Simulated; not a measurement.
# Structure relaxation of Sc3Mo

These are results of DFT PBE, scalar-relativistic, plane waves, PAW, not measurements.

The start puts Sc3Mo on the A15 structure type (Pm-3n, No. 223), with Mo in place of Si, Sc in place of Cr, at a guessed volume.

Input of the last, converged step (default PAW datasets):

```yaml
crystal:
  lattice:
    - [5.5316058017, 0.0, 0.0]
    - [0.0, 5.5316058017, 0.0]
    - [0.0, 0.0, 5.5316058017]
  atoms:
    - { symbol: Sc, position: [0.0, 0.5, 0.25] }
    - { symbol: Sc, position: [0.0, 0.5, 0.75] }
    - { symbol: Sc, position: [0.25, 0.0, 0.5] }
    - { symbol: Sc, position: [0.75, 0.0, 0.5] }
    - { symbol: Sc, position: [0.5, 0.75, 0.0] }
    - { symbol: Sc, position: [0.5, 0.25, 0.0] }
    - { symbol: Mo, position: [0.0, 0.0, 0.0] }
    - { symbol: Mo, position: [0.5, 0.5, 0.5] }
basis:
  ecutwfc: 420
kpoints:
  mp_grid: { grid: [8, 8, 8] }
hamiltonian:
  xc: pbe
scf:
  occupations: { method: gaussian, width: 0.1 }
output:
  forces: true
  stress: true
  eigenvalues: true
relax:
  adjacent_minimum: "off"
  f_tol: 0.01
  max_steps: 80
  cell: { stress_tol: 0.05 }
```

Launched as:

```bash
dft run input.yaml --threads 1 --pin off --max-ram 2560MiB --backend cpu --events-out ev --progress --plain --runs-dir out
```

It took 2.7 min on 1 thread of Arm Neoverse N1, with other jobs on the host, peak memory 0.56 GiB.

End of the output:

```
SCF converged after 6 iterations
Free energy (F): -22724.438252 eV
Harris-Foulkes:  -22724.438252 eV  (|F-HF|=3.64e-12)
Internal energy: -22724.366272 eV  (E = F + TS)
E sigma→0 (E₀):  -22724.402262 eV
Entropy (-TS):   -0.071980 eV (-8.997 meV/atom)
Fermi energy:    12.000687 eV
--- Per-component energies (eV) ---
  E_band       = -1161.168169
  E_kinetic    = 2449.136297
  E_local      = -6801.234222  (includes V_loc(G=0)·N_el)
  E_nonlocal   = 790.528664
  E_hartree    = 2308.945918
  E_xc         = -991.300717
  E_vxc        = -1230.704020  (∫ρ·V_xc dr)
  E_paw        = -12137.283224  (= ΣΔE_a)
  E_vpaw       = -986.786885  (= ΣTr[D̂ρ^β])
  E_aug_tail   = 0.000136  (compensation charges beyond the density's cutoff)
  E_ewald      = -8343.159123
  E_smearing   = -0.071980  (= −TS)
  E_closure    = 0.000000  (closes the sum)
  Σ components = -22724.438252   (vs F -22724.438252, Δ=0.00e0)
--- Forces (eV/Å), atoms counted from 1 ---
  atom   1  Sc     0.00000000     0.00000000     0.00000000
  atom   2  Sc     0.00000000     0.00000000     0.00000000
  atom   3  Sc     0.00000000     0.00000000     0.00000000
  atom   4  Sc     0.00000000     0.00000000     0.00000000
  atom   5  Sc     0.00000000     0.00000000     0.00000000
  atom   6  Sc     0.00000000     0.00000000     0.00000000
  atom   7  Mo     0.00000000     0.00000000     0.00000000
  atom   8  Mo     0.00000000     0.00000000     0.00000000
  max |Σ_I F_I| component: 1.10e-17 eV/Å
--- Stress (GPa, compression-positive) ---
       -0.000412       0.000000       0.000000
        0.000000      -0.000412       0.000000
        0.000000       0.000000      -0.000412
  P = ⅓ Tr σ = -0.0004 GPa (-0.004 kbar)
--- Relaxed structure (3 steps of the walk, 2 accepted, 1 SCFs on fresh bases) ---
  F+E_penalty+E_count = -22724.43825216 eV   max|allowed force component| = 1.460e-17 eV/Å   (the final SCF, on the basis selected at the relaxed cell)
  cell:  # Å, volume = 168.8772 Å³
    - [5.527436, 0.000000, 0.0]
    - [0.000000, 5.527436, 0.000000]
    - [0.0, 0.000000, 5.527436]
  atoms:
    - { symbol: Sc, position: [0.000000, 0.5, 0.25] }
    - { symbol: Sc, position: [0.000000, 0.5, 0.75] }
    - { symbol: Sc, position: [0.25, 0.000000, 0.5] }
    - { symbol: Sc, position: [0.75, 0.000000, 0.5] }
    - { symbol: Sc, position: [0.5, 0.75, 0.000000] }
    - { symbol: Sc, position: [0.5, 0.25, 0.000000] }
    - { symbol: Mo, position: [0.000000, 0.000000, 0.000000] }
    - { symbol: Mo, position: [0.5, 0.5, 0.5] }
```

Absolute energies hang on the potentials; compare differences alone.

The result has space group Pm-3n (No. 223). Around Sc lie 2 Sc at 2.76 Å, 4 Mo at 3.09 Å and 8 Sc at 3.38 Å; Mo has 12 Sc at 3.09 Å.

Against the elements it lies at 0.31 eV/atom. The zero of energy is the elements' standard structures at the same level; no fitted shifts are applied.

For metals, differences of a few meV/atom aren't resolved.

A structure relaxed within its symmetry needn't be a true minimum.